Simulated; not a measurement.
Level of theory: DFT, PBE, scalar-relativistic, collinear spin; plane waves to 420 eV with PAW datasets, Γ-centred 8×8×6 mesh, 0.05 eV Gaussian smearing; PAW files: the program's generated set soft_2.

The calculation on XTe, where X is one element, gave:

```
Space group                                           : P6_3mc (No. 186)
Conventional cell                                     : a = 4.555 Å, b = 4.555 Å, c = 9.166 Å, α = 90.00°, β = 90.00°, γ = 120.00°
Volume                                                : 41.18 Å³/atom
Band gap                                              : zero (metallic)
Density of states at the Fermi level                  : about 2 states/(eV·atom)
Magnetic state                                        : ferromagnetic (the only order tried)
Site spin moments                                     : X 7.05 μB
Spin moment of the cell                               : 15.18 μB
Bader charges                                         : X 1.35; Te -1.35 e
f electrons (orthogonalised atomic orbitals)          : X 7.23
Formation energy from the elements (0 K, uncorrected) : -0.95 eV/atom
```

Sites: X on 2b, Te on 2b.

Problem. Which element is X?
A. Eu
B. Tb
C. Gd
D. Sm

Solution. C. X is Gd, so the compound is GdTe.

This is a trial structure: such lanthanide and actinide compounds mostly take the rock-salt structure.

Without a U the 4f levels of Gd lie too near the Fermi level, so their share of the states there, and what hangs on it, is overstated. Spin–orbit coupling, which matters for such heavy elements, is left out. The run wasn't fully tested for a lower electronic state. Site moments are of spin, integrated over atomic spheres.

Run time: the run behind this (4 atoms in its input, 2 SCF iterations) needed 4.2 min on 2 threads of Arm Neoverse V1, with a peak memory of 1.5 GiB. Command: `dft run input.yaml --threads 2 --pin off --max-ram 2662MiB --backend cpu --events-out ev --progress --plain --runs-dir out`. The host was shared, so the time is rough. The program was a development build.
